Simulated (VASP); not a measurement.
Crystal: CdIr.

```
CELL_PARAMETERS angstrom
3.28538 0.00000 0.00000
-1.64269 2.84522 0.00000
0.00000 0.00000 4.44784
ATOMIC_POSITIONS crystal
Cd 0.99889 0.01043 0.99573
Ir 0.99261 0.99859 0.50234
```

The cell was built by a generator and needn't be a form met in nature.

The cell isn't the ideal one: atoms moved at random, drawn with an rms of 0.02 Å.

```yaml
Program: VASP 6.6.1
Task: relaxation of the atoms
Functional: r2SCAN
Potentials_or_basis: VASP PAW PBE potentials, release 64 (Cd, Ir)
Cutoff: 520 eV
k_mesh: 7 × 7 × 5
Occupations: methfessel-paxton, width 0.1 eV
Spin: no spin polarisation
```

At the start: pressure 26.9 GPa; volume 20.79 Å³/atom.

Where does the relaxation end?

Over 31 steps the energy falls by 1868.0 meV/atom; space group P-6m2 (No. 187, to 0.05 Å).

The path:
| step | energy change (eV) | largest force (eV/Å) | pressure (GPa) |
| --- | --- | --- | --- |
| 1 | 0.0000 | 2.0778 | 26.94 |
| 2 | 0.9682 | 12.3167 | 34.60 |
| 3 | -0.0317 | 0.3783 | 26.63 |
| 4 | -0.0317 | 0.3685 | 26.64 |
| 5 | -0.0469 | 0.6554 | 26.51 |
| 6 | -0.1420 | 1.4814 | 25.67 |
| 7 | -0.5316 | 2.8129 | 21.72 |
| 8 | -1.7101 | 3.4872 | 9.22 |
| 9 | -3.4795 | 1.2473 | -16.15 |
| 10 | -3.5161 | 0.6889 | -16.40 |
| 11 | -3.5563 | 0.2666 | -17.10 |
| 12 | -3.5767 | 0.6737 | -17.49 |
| 13 | -3.5997 | 0.7387 | -17.95 |
| 14 | -3.6573 | 0.8340 | -19.15 |
| 15 | -3.3239 | 2.3697 | -13.41 |
| 16 | -3.6610 | 0.8358 | -19.24 |
| 17 | -3.6631 | 0.8430 | -19.25 |
| 18 | -3.7038 | 0.4632 | -20.12 |
| 19 | -3.7104 | 0.2972 | -20.28 |
| 20 | -3.7182 | 0.2331 | -20.44 |
| 21 | -3.7292 | 0.1512 | -20.69 |
| 22 | -3.7293 | 0.1585 | -20.69 |
| 23 | -3.7327 | 0.1051 | -20.76 |
| 24 | -3.7347 | 0.0612 | -20.80 |
| 25 | -3.7333 | 0.1072 | -20.77 |
| 26 | -3.7351 | 0.0537 | -20.80 |
| 27 | -3.7351 | 0.0539 | -20.80 |
| 28 | -3.7356 | 0.0337 | -20.81 |
| 29 | -3.7358 | 0.0307 | -20.82 |
| 30 | -3.7358 | 0.0349 | -20.82 |
| 31 | -3.7360 | 0.0051 | -20.82 |

Final structure:
```cif
data_structure
_symmetry_space_group_name_H-M 'P 1'
_symmetry_Int_Tables_number 1
_cell_length_a 3.2854
_cell_length_b 3.2854
_cell_length_c 4.4478
_cell_angle_alpha 90.000
_cell_angle_beta 90.000
_cell_angle_gamma 120.000
_cell_volume 41.58
loop_
_atom_site_label
_atom_site_type_symbol
_atom_site_fract_x
_atom_site_fract_y
_atom_site_fract_z
_atom_site_occupancy
Cd1 Cd 0.32928 0.67117 0.99895 1
Ir1 Ir 0.66222 0.33785 0.49911 1
```

Caveat: the PAW data sets were made with another functional, which shifts forces and pressure a little.

Time and hardware: the r2SCAN relaxation behind this (2 atoms in its input) needed 35 min of wall time on one MPI rank of Intel Xeon Platinum 8559C (Emerald Rapids). The host was shared, so the time is rough.
